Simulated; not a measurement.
Level of theory: DFT PBE, scalar-relativistic, plane waves, PAW. Cutoff 420 eV, Γ-centred meshes of about 0.25 Å⁻¹ or finer for metals and 0.3 Å⁻¹ for insulators (2π included), Gaussian smearing. No spin polarisation.

Temperature and zero-point effects are left out.

Two forms of Zn5O3 were relaxed alike.

A.

```yaml
crystal:
  lattice:
    - [3.20625, 0.00000, 0.00000]
    - [-1.60312, 2.77669, 0.00000]
    - [0.00000, 0.00000, 12.18788]
  atoms:
    - { symbol: Zn, position: [0.00000, 0.00000, 0.43373] }
    - { symbol: Zn, position: [0.33333, 0.66667, 0.66195] }
    - { symbol: Zn, position: [0.33333, 0.66667, 0.21140] }
    - { symbol: Zn, position: [0.00000, 0.00000, 0.98939] }
    - { symbol: Zn, position: [0.66667, 0.33333, 0.83591] }
    - { symbol: O, position: [0.33333, 0.66667, 0.37263] }
    - { symbol: O, position: [0.00000, 0.00000, 0.59502] }
    - { symbol: O, position: [0.00000, 0.00000, 0.15097] }
```

B.

```yaml
crystal:
  lattice:
    - [3.33226, 0.00000, 0.00000]
    - [-1.66613, 2.88582, 0.00000]
    - [0.00000, 0.00000, 13.16740]
  atoms:
    - { symbol: Zn, position: [0.33333, 0.66667, 0.18456] }
    - { symbol: Zn, position: [0.00000, 0.00000, 0.00000] }
    - { symbol: Zn, position: [0.33333, 0.66667, 0.81544] }
    - { symbol: Zn, position: [0.66667, 0.33333, 0.60026] }
    - { symbol: Zn, position: [0.66667, 0.33333, 0.39974] }
    - { symbol: O, position: [0.00000, 0.00000, 0.18323] }
    - { symbol: O, position: [0.33333, 0.66667, 0.00000] }
    - { symbol: O, position: [0.00000, 0.00000, 0.81677] }
```

**Question.** Which form is favoured at zero pressure, and by what margin per atom?

**Answer.** A is lower, by 170 meV/atom. A has space group P3m1 (No. 156), 13.6 Å³/atom and no gap on its mesh; B has space group P-6m2 (No. 187), 15.8 Å³/atom and no gap. Counting O atoms around Zn (those within 1.25 times the shortest such distance or 1.15 times the sum of covalent radii; a plus sign parts nearer from farther groups; the shortest distance is added where it exceeds 1.18 times the sum of covalent radii; a slash parts the counts of unlike sites), A has Zn 1/3/4/3+3 from 3.5 Å and B has Zn 3/3 from 3.4 Å. Both come from trial cells of a structure search.

Weakly bound directions are ill-defined at this level, which has no dispersion term (P-6m2), and this can change margins and order among such cells. Trial moments fell under 0.15 μB along the way in P3m1 and P-6m2; another start might hold them. With atoms moved at random, A came back. B had no clear such test and can be a saddle point.

Both forms separate into an oxide part and a zinc-rich part, but A bonds better in each. Its oxide slab is stacked as in wurtzite, with tetrahedral Zn inside, and the surplus Zn forms staggered, close-packed layers joined to the slab through Zn–Zn contacts and, on one side, Zn–O bonds. In B the oxide is flattened into graphite-like sheets with only long Zn–O contacts between them, and the surplus Zn sits in an eclipsed double layer that barely touches the oxide. The lost Zn–O and metallic bonding probably accounts for most of the 170 meV/atom, and fits the rise in volume from 13.6 to 15.8 Å³/atom, although missing dispersion may also contribute to B's openness.

The absence of a gap in both is expected from composition: oxygen can take up only part of the Zn 4s electrons, and the rest probably occupy Zn–Zn bonding bands of s and p character. The ranking doesn't show that A would survive against separation into wurtzite ZnO and zinc metal, which its layering already resembles.

Wall-clock times, where recorded: PBE single point (4 runs, 8 atoms), 36 s each on one thread; PBE cell relaxation (2 runs, 8 atoms), 3.1 to 5.1 min each on one thread; PBE phonon run, 12 min on 3 threads. They ran on Arm Neoverse V2. Launch command of the longest: `dft run input.yaml --threads 3 --pin off --max-ram 7680MiB --backend cpu --events-out ev --progress --plain --runs-dir out`. The times give a sense of scale, and aren't a controlled comparison. The hosts were shared, and the program was a development build.
